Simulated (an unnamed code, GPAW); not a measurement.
# pentane-1,5-diamine between two Pd chains: relaxation, then transmission at several levels, part 2 of 4

Wanted: T(E) of pentane-1,5-diamine between two Pd chains at a relaxed geometry in two programs, beside the unrelaxed structure.

GPAW 26.7.0 and the unnamed code; unnamed-code plane waves; relaxation of the junction with the lead ends held (the session's first sound run).

So far. Step 2 (Relaxing the atoms): The relaxation lowered the energy of the cell by 1.41 eV.

## 3. Plane waves, PBE

Plane waves give the reference curve, free of the bias of atom-centred orbitals.

This step: unnamed-code plane waves; Landauer transmission by layers, zero bias (unnamed code).

File input.yaml:

```yaml
crystal:
  lattice:
    - [12.1981639502, 0.0, 0.0]
    - [0.0, 10.509008425, 0.0]
    - [0.0, 0.0, 47.5440789249]
  atoms:
    - { symbol: Pd, position: [0.5, 0.5, 0.0262913917] }
    - { symbol: Pd, position: [0.5, 0.5, 0.078874175] }
    - { symbol: Pd, position: [0.5, 0.5, 0.1314569583] }
    - { symbol: Pd, position: [0.5, 0.5, 0.1840397416] }
    - { symbol: Pd, position: [0.5, 0.5, 0.2366225249] }
    - { symbol: Pd, position: [0.5, 0.5, 0.2892053082] }
    - { symbol: Pd, position: [0.5158106556, 0.3445306981, 0.3277416093] }
    - { symbol: Pd, position: [0.5121085656, 0.4280462194, 0.3770718636] }
    - { symbol: "N", position: [0.5002025865, 0.3582572594, 0.4202683177] }
    - { symbol: H, position: [0.552398389, 0.2819656452, 0.4200503813] }
    - { symbol: H, position: [0.4227071428, 0.3209023104, 0.4208368302] }
    - { symbol: H, position: [0.6036183218, 0.4722293164, 0.4450086418] }
    - { symbol: H, position: [0.4642749435, 0.5173244524, 0.4454032478] }
    - { symbol: C, position: [0.5196198955, 0.4349389208, 0.4461998682] }
    - { symbol: H, position: [0.5573842216, 0.2762037314, 0.4735537127] }
    - { symbol: C, position: [0.5025094882, 0.3596611587, 0.4736401652] }
    - { symbol: H, position: [0.4181600668, 0.3217882293, 0.4739178572] }
    - { symbol: H, position: [0.6068221179, 0.4739945842, 0.5007209486] }
    - { symbol: C, position: [0.5222693148, 0.4369340451, 0.5007365551] }
    - { symbol: H, position: [0.4680337352, 0.5208732484, 0.5008485797] }
    - { symbol: H, position: [0.5573843212, 0.2747450664, 0.5274866878] }
    - { symbol: C, position: [0.5029282655, 0.358616869, 0.5276876897] }
    - { symbol: H, position: [0.4183473395, 0.3213159509, 0.5274993989] }
    - { symbol: H, position: [0.6056904403, 0.4685226092, 0.5564657533] }
    - { symbol: C, position: [0.5212409212, 0.4325000841, 0.555278205] }
    - { symbol: H, position: [0.4667765067, 0.5156927847, 0.5563014758] }
    - { symbol: "N", position: [0.5013208049, 0.3549837333, 0.5810517988] }
    - { symbol: H, position: [0.4232182751, 0.3192270204, 0.5805119116] }
    - { symbol: H, position: [0.5523289397, 0.2775676873, 0.580982046] }
    - { symbol: Pd, position: [0.5157090439, 0.4209095494, 0.6245658006] }
    - { symbol: Pd, position: [0.5333683104, 0.3401787191, 0.6738817666] }
    - { symbol: Pd, position: [0.5, 0.5, 0.7107946918] }
    - { symbol: Pd, position: [0.5, 0.5, 0.7633774751] }
    - { symbol: Pd, position: [0.5, 0.5, 0.8159602584] }
    - { symbol: Pd, position: [0.5, 0.5, 0.8685430417] }
    - { symbol: Pd, position: [0.5, 0.5, 0.921125825] }
    - { symbol: Pd, position: [0.5, 0.5, 0.9737086083] }
kpoints:
  mp_grid: { grid: [1, 1, 2] }
hamiltonian:
  xc: pbe
scf:
  occupations: { method: fermi_dirac, width: 0.1 }
output:
  transmission:
    leads: [[0, 1]]
    e_range: [-2, 2]
    de: 0.025
    kmesh: [1, 1]
    reduced_basis: true
  write_potential: true
  write_density: true
  volumetric_format: npy
```

The run is started by

```console
$ dft run input.yaml --threads 4 --pin off --max-ram 8192MiB --backend cpu --events-out ev --progress --plain --runs-dir out
```

Numbers of over 12 decimals in the logs are rounded to 6 here.

Output:

```text
[...]
Crystal: 37 atoms, lattice volume = 6094.704 Å³
Basis set: ecut = 420 eV, 119185 PW (Γ)
Bands: 203, of which v1, the nominal top of the filled ones, is band 166 counted from 1 (165 counted from 0)
Symmetry: 1 space group operations
[...]
k-points: 2
[...]
SCF iter   1: F=—  HF=-113776.472551 eV  |F-HF|=—  |Δ(HF+E_count)|=         —  Δρ=9.21e-3  dr2=3.83e1  ethr=1.77e-3  ⟨swp⟩=13.0  Hψ=2171  notcnv=0  defer=24
[...]
SCF iter  15: F=-113775.854488 eV  HF=-113775.854488 eV  |F-HF|=1.65e-7  |Δ(HF+E_count)|=   3.85e-7  Δρ=5.74e-7  dr2=4.54e-8  ethr=3.01e-11  ⟨swp⟩=30.5  Hψ=2082  notcnv=0
SCF 1 converged in 15 iterations: F = -113775.854488 eV  dr2 = 4.54e-8
[...]
transmission: 8 of 78 steps passed
transmission: 16 of 78 steps passed
[...]
transmission: 78 of 78 steps passed
WARN: The input density's exchange-correlation potential varies sharply where the density is thin. Do not read a vacuum level from v_tot or v_xc, or from such a field of the output density. On a cell that repeats whose density bears no net charge and no dipole along the vacuum's axis use v_es (v_loc + v_h of the components); under efield.dipole_correction with no amplitude use v_es + v_field, which holds any external [...]
SCF converged after 15 iterations
Free energy (F): -113775.854488 eV
[...]
Internal energy: -113774.161107 eV  (E = F + TS)
E sigma→0 (E₀):  -113775.007798 eV
Entropy (-TS):   -1.693381 eV (-45.767 meV/atom)
Fermi energy:    -3.617792 eV
[...]
--- Band table (eV) ---
  k-point 0: bands = [... 162 lower, -3.7637, -3.7498, -3.7145, -3.6326, -3.5971, -3.5824, -3.5542, -3.5183, ... 33 higher]
  k-point 1: bands = [... 162 lower, -3.7603, -3.7504, -3.7162, -3.6325, -3.5971, -3.5801, -3.5557, -3.5183, ... 33 higher]
--- Transmission ---
  basis      : 1127 plane waves across, 78 finite elements along
  points     : 1, standing for a mesh of 1 x 1
  filling    : by the input's occupations and mesh, since the crystals that have channels conduct as metals do. If one of these is a semiconductor, that mesh has misplaced its level
  energies   : 161 from -2.000000 to 2.000000 eV about the Fermi level, 0.025000 eV apart; the leads are filled to 0.000000 eV, and channels, transmission and decay are at 0.000000 eV
  crystal 0  : Pd1, at the sites [0, 1], period 2.5000 Å, over 30.00 Å; its Hamiltonian steps by up to 9.5 meV
    offset         : up to 0.0000 Å between an atom of the period and one for which it stands
    filled         : 12.2 meV under the level at which it is neutral
    channels       : 4.000000e0 a spin
    conductance    : 2.4113e14 S/m² at 300 K; may be off by some 0.0 % by where its bands' edges are placed, 0.2 % from the distance to neutral
  junction   : crystal 0 to crystal 0, 0.70 to 45.74 Å
    transmission   : 2.058623e-3 a spin
    conductance    : 1.2646e11 S/m² at 300 K (1.2650e11 on every other energy)
    error estimate : 0.0 % from the energy spacing and 0.0 % from band edges of the leads and from resonances (wavevectors taken as independent; lower de), 7.3 % from the steps of its leads' Hamiltonians or their offsets (lay more layers), 4.5 % from the distance to neutral
    resistance     : 7.9033e0 Ω µm² beyond half of each lead's own
```

The job ended after 7.8 h (4 threads of Arm Neoverse N1, shared host; peak memory 6.6 GiB).

This step gave:

```
free energy                                             : -113775.8545 eV
lead level                                              : 0 eV from the Fermi level
transmission at the Fermi level (one spin)              : 0.002059
open channels of the lead at the Fermi level (one spin) : 4
step of the potential along the lead                    : 9.5 meV
offset of the lead                                      : 0 Å
filling of the lead less its bulk value, in size        : 12.2 meV
conductance                                             : 0.002092 G₀
```

One spin. Transmission, zone mean against energy, zero at the Fermi level:

```csv
energy (eV),"transmission, zone mean"
-2.000,3.3e-4
-1.900,5.1e-4
-1.800,8.6e-4
-1.700,0.00149
-1.600,0.00227
-1.500,0.00255
-1.400,0.00234
-1.300,0.00240
-1.200,0.0379
-1.100,0.00530
-1.000,0.00166
-0.900,6.3e-4
-0.800,0.00511
-0.700,0.00212
-0.600,0.00302
-0.525,0.201
-0.500,0.0112
-0.400,0.00673
-0.300,0.00740
-0.200,0.00580
-0.100,0.00299
0.000,0.00206
0.100,0.00140
0.200,0.00146
0.300,0.00132
0.400,0.00127
0.500,0.00127
0.600,0.00128
0.700,0.00129
0.800,0.00126
0.900,0.00121
1.000,0.00114
1.100,0.00105
1.200,9.7e-4
1.300,9.0e-4
1.400,8.4e-4
1.500,8.0e-4
1.600,7.8e-4
1.700,7.8e-4
1.800,8.2e-4
1.900,9.3e-4
2.000,0.00118
```

One spin. Table of open channels, zone mean by energy, zero at the Fermi level:

```csv
energy (eV),"open channels, zone mean"
-2.000,3
-1.900,3
-1.800,3
-1.700,3
-1.600,3
-1.500,3
-1.400,3
-1.300,3
-1.200,3
-1.100,5
-1.000,5
-0.900,5
-0.800,5
-0.700,5
-0.600,5
-0.500,4
-0.400,4
-0.300,4
-0.200,4
-0.100,4
0.000,4
0.100,4
0.200,1
0.300,1
0.400,1
0.500,1
0.600,1
0.700,1
0.800,1
0.900,1
1.000,1
1.100,1
1.200,1
1.300,1
1.400,1
1.500,1
1.600,1
1.700,1
1.800,1
1.900,1
2.000,1
```

Crystal 0, spin -, k parallel (0, 0); distinct values, listed up to 1.5 1/Å. The Im kz of the slowest decaying states by energy, zero at the Fermi level:

```csv
energy (eV),decay 1 (Å⁻¹),decay 2 (Å⁻¹),decay 3 (Å⁻¹),decay 4 (Å⁻¹)
-2.0000,0.728,0.818,0.818,1.32
-1.7500,0.666,0.701,0.701,1.29
-1.5000,0.540,0.540,0.596,1.27
-1.2500,0.235,0.235,0.515,1.24
-1.0000,0.418,1.22,1.23,1.26
-0.7500,0.291,1.19,1.21,1.24
-0.5000,0.272,0.272,1.17,1.18
-0.2500,0.521,0.521,1.14,1.15
0.0000,0.657,0.657,1.11,1.13
0.2500,0.116,0.117,0.141,0.752
0.5000,0.204,0.205,0.265,0.825
0.7500,0.254,0.255,0.347,0.884
1.0000,0.288,0.288,0.411,0.933
1.2500,0.309,0.310,0.463,0.971
1.5000,0.322,0.323,0.508,0.942
1.7500,0.327,0.327,0.547,0.913
2.0000,0.323,0.324,0.581,0.884
```

Crystal 0, spin -, k parallel (0, 0). Table of Re kz of states that move upwards by energy, zero at the Fermi level:

```csv
energy (eV),channel 1 (Å⁻¹),channel 2 (Å⁻¹),channel 3 (Å⁻¹),channel 4 (Å⁻¹),channel 5 (Å⁻¹)
-2.000,-0.781,-0.781,0.602,-,-
-1.800,-0.711,-0.711,0.637,-,-
-1.600,-0.647,-0.646,0.671,-,-
-1.400,-0.586,-0.586,0.707,-,-
-1.200,-0.528,-0.527,0.744,-,-
-1.000,-0.470,-0.470,0.491,0.491,0.783
-0.800,-0.413,-0.413,0.754,0.755,0.825
-0.600,-0.355,-0.355,0.872,1.11,1.11
-0.400,-0.294,-0.294,0.204,0.926,-
-0.200,-0.226,-0.226,0.335,0.992,-
0.000,-0.142,-0.141,0.425,1.08,-
0.200,0.497,-,-,-,-
0.400,0.557,-,-,-,-
0.600,0.609,-,-,-,-
0.800,0.655,-,-,-,-
1.000,0.695,-,-,-,-
1.200,0.732,-,-,-,-
1.400,0.765,-,-,-,-
1.600,0.796,-,-,-,-
1.800,0.825,-,-,-,-
2.000,0.852,-,-,-,-
```

The electrostatic potential energy of an electron (with the applied field's), less the Fermi level, planar mean oscillates, so the rows of the table below give means over windows of 2 Å about each position, cut where the curve ends. Its first 14 maxima inside the range that stand out by 2 % of the span (Å: eV): 2.5: 5.12, 5.1: 5.10, 7.4: 5.08, 10.0: 5.02, 12.5: 4.93, 14.7: 4.43, 16.6: 4.45, 19.0: 3.80, 20.5: 2.97, 21.8: 2.96, 23.2: 2.90, 24.5: 2.88, 25.7: 2.96, 27.0: 2.98. Its first 14 minima: 1.2: 4.10, 3.7: 4.08, 6.2: 4.07, 8.8: 4.02, 11.3: 3.95, 13.8: 3.81, 15.6: 3.65, 18.0: 3.21, 20.1: 2.53, 21.2: 2.30, 22.6: 2.24, 23.8: 2.21, 25.1: 2.23, 26.4: 2.29.

Electrostatic potential energy of an electron (with the applied field's), less the Fermi level, planar mean against z; means over each step:

z (Å), electrostatic potential energy of an electron (with the applied field's), less the Fermi level, planar mean (eV) and a bar from the least value:
```
        0       4.77 ##############################
        2       4.68 #############################
        4       4.54 ###########################
        6       4.53 ###########################
        8       4.63 ############################
       10       4.67 #############################
       12       4.51 ##########################
       14       4.16 ######################
       16       4.05 ####################
       18       3.61 ##############
       20       3.03 ######
       22       2.57 
       24       2.61 
       26       2.62 #
       28       3.22 #########
       30       3.74 ################
       32       4.02 ####################
       34       4.25 #######################
       36       4.40 #########################
       38       4.60 ############################
       40       4.73 #############################
       42       4.64 ############################
       44       4.53 ###########################
       46       4.56 ###########################
```

The valence density, planar mean oscillates, so the rows of the table below give means over windows of 2 Å about each position, cut where the curve ends. Its first 14 maxima inside the range that stand out by 2 % of the span (Å: e/Å³): 1.2: 0.132, 3.7: 0.133, 6.2: 0.134, 8.8: 0.134, 11.3: 0.133, 13.8: 0.133, 15.6: 0.134, 18.0: 0.133, 20.1: 0.0531, 21.2: 0.0439, 22.6: 0.0439, 23.8: 0.0444, 25.1: 0.0443, 26.4: 0.0445. Its first 14 minima: 2.5: 0.00940, 5.1: 0.00947, 7.4: 0.00961, 10.0: 0.00944, 12.5: 0.00954, 14.7: 0.0249, 16.8: 0.0113, 19.0: 0.0116, 20.7: 0.0313, 21.8: 0.0276, 23.2: 0.0289, 24.5: 0.0297, 25.7: 0.0274, 27.0: 0.0323.

The valence density, planar mean by z; means over each step:

```csv
z (Å),"valence density, planar mean (e/Å³)"
0,0.0394
2,0.0541
4,0.0667
6,0.0668
8,0.0540
10,0.0393
12,0.0543
14,0.0724
16,0.0664
18,0.0685
20,0.0346
22,0.0367
24,0.0356
26,0.0362
28,0.0313
30,0.0674
32,0.0709
34,0.0688
36,0.0664
38,0.0521
40,0.0395
42,0.0561
44,0.0670
46,0.0663
```

The largest of the program's own error estimates on the conductance is 7.3 %. T at the Fermi level is 0.00206 of 4 open channels a spin.

(Part 2 of 4 ends here.)

[Logs are printed without paths, hosts, clocks, repeated set-up lines and the standing remarks that a program may print on its own settings, such as how far it seeks lower states.]

[Hosts, paths, dates, database ids (printed as entryN), source tags and the programs' standing remarks are cut or masked in the printed files.]
